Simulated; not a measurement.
Molecular dynamics on a 2×2×2 supercell (32 atoms) of Ga₂PN (ordering on zincblende), relaxed with r2SCAN. Forces come from PBEsol in a PAW code: a Nosé-Hoover thermostat at fixed volume, 1000 K, steps of 1.5 fs. Spin polarisation is off, nuclei are classical, and the run is far too short for thermal averages. The structure comes from a prototype and may be hypothetical.

```yaml
crystal:
  lattice:
    - [7.0618206242, 0.0, 0.0]
    - [0.0, 7.0618206242, 0.0]
    - [0.0, 0.0, 9.9142510427]
  atoms:
    - { symbol: "N", position: [0.0, 0.0, 0.0] }
    - { symbol: Ga, position: [0.0, 0.25, 0.396391918] }
    - { symbol: P, position: [0.25, 0.25, 0.25] }
    - { symbol: Ga, position: [0.25, 0.0, 0.103608082] }
    - { symbol: "N", position: [0.0, 0.0, 0.5] }
    - { symbol: Ga, position: [0.0, 0.25, 0.896391918] }
    - { symbol: P, position: [0.25, 0.25, 0.75] }
    - { symbol: Ga, position: [0.25, 0.0, 0.603608082] }
    - { symbol: "N", position: [0.0, 0.5, 0.0] }
    - { symbol: Ga, position: [0.0, 0.75, 0.396391918] }
    - { symbol: P, position: [0.25, 0.75, 0.25] }
    - { symbol: Ga, position: [0.25, 0.5, 0.103608082] }
    - { symbol: "N", position: [0.0, 0.5, 0.5] }
    - { symbol: Ga, position: [0.0, 0.75, 0.896391918] }
    - { symbol: P, position: [0.25, 0.75, 0.75] }
    - { symbol: Ga, position: [0.25, 0.5, 0.603608082] }
    - { symbol: "N", position: [0.5, 0.0, 0.0] }
    - { symbol: Ga, position: [0.5, 0.25, 0.396391918] }
    - { symbol: P, position: [0.75, 0.25, 0.25] }
    - { symbol: Ga, position: [0.75, 0.0, 0.103608082] }
    - { symbol: "N", position: [0.5, 0.0, 0.5] }
    - { symbol: Ga, position: [0.5, 0.25, 0.896391918] }
    - { symbol: P, position: [0.75, 0.25, 0.75] }
    - { symbol: Ga, position: [0.75, 0.0, 0.603608082] }
    - { symbol: "N", position: [0.5, 0.5, 0.0] }
    - { symbol: Ga, position: [0.5, 0.75, 0.396391918] }
    - { symbol: P, position: [0.75, 0.75, 0.25] }
    - { symbol: Ga, position: [0.75, 0.5, 0.103608082] }
    - { symbol: "N", position: [0.5, 0.5, 0.5] }
    - { symbol: Ga, position: [0.5, 0.75, 0.896391918] }
    - { symbol: P, position: [0.75, 0.75, 0.75] }
    - { symbol: Ga, position: [0.75, 0.5, 0.603608082] }
kpoints:
  mp_grid: { grid: [2, 2, 2] }
hamiltonian:
  xc: pbesol
scf:
  occupations: { method: fermi_dirac, width: 0.086 }
md:
  ensemble: nvt_nose_hoover
  temperature: 1000
  timestep: 1.5
  n_steps: 30
  initial_velocities: maxwell_boltzmann
  seed: 9887
```

Run as `dft run input.yaml --threads 4 --pin off --max-ram 3686MiB --backend cpu --events-out ev --progress --plain --runs-dir out`.

Question: It ran on 4 threads of AMD EPYC 9R45 96-Core Processor (Zen 5), with other jobs on the host. About how long did it take, and what peak of host memory did it reach?

Answer: About 79 s, with a peak of 2.6 GiB.

| step | t (fs) | T (K) | free energy F from step 0 (meV/atom) | kinetic energy (meV/atom) | largest force (eV/Å) |
| --- | --- | --- | --- | --- | --- |
| 0 | 0 | 1000 | 0.0 | 125.2 | 0.12 |
| 1 | 1.5 | 991 | 1.2 | 124.1 | 0.35 |
| 2 | 3 | 964 | 4.6 | 120.7 | 0.68 |
| 3 | 4.5 | 920 | 10.0 | 115.2 | 1.00 |
| 4 | 6 | 863 | 17.2 | 108.1 | 1.30 |
| 5 | 7.5 | 796 | 25.7 | 99.6 | 1.59 |
| 6 | 9 | 722 | 35.0 | 90.4 | 1.84 |
| 7 | 10.5 | 646 | 44.5 | 80.9 | 2.04 |
| 8 | 12 | 574 | 53.7 | 71.8 | 2.20 |
| 9 | 13.5 | 508 | 62.0 | 63.6 | 2.34 |
| 10 | 15 | 453 | 69.0 | 56.7 | 2.46 |
| 11 | 16.5 | 410 | 74.4 | 51.4 | 2.54 |
| 12 | 18 | 383 | 77.9 | 47.9 | 2.57 |
| 13 | 19.5 | 370 | 79.6 | 46.3 | 2.56 |
| 14 | 21 | 371 | 79.5 | 46.4 | 2.52 |
| 15 | 22.5 | 384 | 78.0 | 48.0 | 2.53 |
| 16 | 24 | 405 | 75.4 | 50.8 | 2.50 |
| 17 | 25.5 | 434 | 72.0 | 54.3 | 2.45 |
| 18 | 27 | 465 | 68.2 | 58.2 | 2.38 |
| 19 | 28.5 | 497 | 64.4 | 62.3 | 2.29 |
| 20 | 30 | 527 | 60.8 | 66.0 | 2.23 |
| 21 | 31.5 | 554 | 57.8 | 69.3 | 2.23 |
| 22 | 33 | 574 | 55.4 | 71.9 | 2.25 |
| 23 | 34.5 | 588 | 54.0 | 73.7 | 2.24 |
| 24 | 36 | 595 | 53.5 | 74.5 | 2.23 |
| 25 | 37.5 | 594 | 53.9 | 74.4 | 2.19 |
| 26 | 39 | 586 | 55.3 | 73.4 | 2.15 |
| 27 | 40.5 | 572 | 57.5 | 71.6 | 2.09 |
| 28 | 42 | 551 | 60.4 | 69.0 | 2.02 |
| 29 | 43.5 | 526 | 63.9 | 65.9 | 1.94 |
| 30 | 45 | 498 | 67.9 | 62.4 | 1.85 |

The temperature starts at 1000 K, is lowest at step 13 (370 K, 19.5 fs) and ends at 498 K. The thermostat hasn't had time to restore it. The atoms start on their lattice sites with kinetic energy alone, so much of it first passes into potential energy. By the last step the atoms have moved 0.17 Å in the root mean square, the drift of the whole cell taken out, 0.34 Å at most.

Positions (Å) and forces (eV/Å) at step 30:
```
N   -0.122   0.046  -0.042     0.783  -0.175   0.671
Ga   0.108   1.709   3.775    -0.920  -0.599   0.604
P    1.860   1.981   2.373    -0.793  -0.525  -0.134
Ga   1.690   0.070   1.213    -0.204  -0.992  -1.093
N    0.031  -0.092   4.966     0.745   0.483  -0.032
Ga  -0.056   1.849   8.882    -0.641  -1.030  -0.527
P    1.731   1.823   7.447    -0.106  -0.220   0.044
Ga   1.815   0.012   6.013     0.035  -0.021  -0.170
N   -0.206   3.643  -0.191     0.633  -0.742   1.537
Ga   0.283   5.198   3.980    -1.736   0.487  -0.053
P    1.923   5.197   2.470    -0.633   0.861  -0.956
Ga   1.535   3.649   0.802     0.527  -0.192   0.524
N   -0.007   3.382   4.897     0.378   0.509  -0.043
Ga   0.016   5.296   8.777    -0.242   1.567  -0.106
P    1.879   5.278   7.474    -0.187   0.093  -0.342
Ga   1.636   3.575   5.909     1.566  -0.518   0.839
N    3.508  -0.230   0.141    -0.212   1.328  -0.273
Ga   3.501   1.754   3.906     0.724  -0.065   0.858
P    5.250   1.804   2.470     0.763  -0.007  -0.216
Ga   5.263  -0.037   1.118     0.317  -0.062  -0.330
N    3.628  -0.052   4.910    -1.024   0.758   0.567
Ga   3.410   1.610   9.006     0.541   0.016  -0.082
P    5.164   1.854   7.464     0.354  -0.405   0.083
Ga   5.368   0.042   6.067    -0.158   0.270  -0.877
N    3.445   3.411   0.119    -0.545   0.438  -1.356
Ga   3.539   5.257   3.987     1.559  -0.215   0.190
P    5.451   5.312   2.649    -0.322  -0.528  -0.717
Ga   5.149   3.596   0.981     0.833   0.160   1.222
N    3.543   3.479   4.948    -0.394   0.258   0.152
Ga   3.643   5.213   8.969    -0.797  -0.402  -0.081
P    5.284   5.299   7.389     0.411  -0.171  -0.126
Ga   5.402   3.551   5.910    -1.258  -0.359   0.225
```
